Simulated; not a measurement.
All cells: G0W0@PBE, plasmon-pole screening, hard PAW set made for 700 eV; response cutoff 200 eV, empty bands to 200 eV, primitive cells on a 4×4×4 mesh, the pole fitted at a frequency of each cell's own, no spin-orbit coupling. Band edges are those of the mesh. The mesh is coarse, the sums aren't at the basis limit and many cells are compressed or hypothetical, so the values aren't those of the ambient crystals.

(1) Which cell has the G0W0 gap between the Kohn-Sham band edges equal to 5.04 eV?
A. HfO2 (Fm-3m), 3 atoms, 10.0 Å³ an atom
B. ZrO2 (Fm-3m), 3 atoms, 10.1 Å³ an atom
C. SnO$_{2}$ (Fm-3m), 3 atoms, 9.6 Å³ an atom

## Answers

(1) B. The others: HfO2 5.38 eV, SnO2 2.89 eV.

Model cells at fixed atoms, which needn't be the relaxed known crystals.
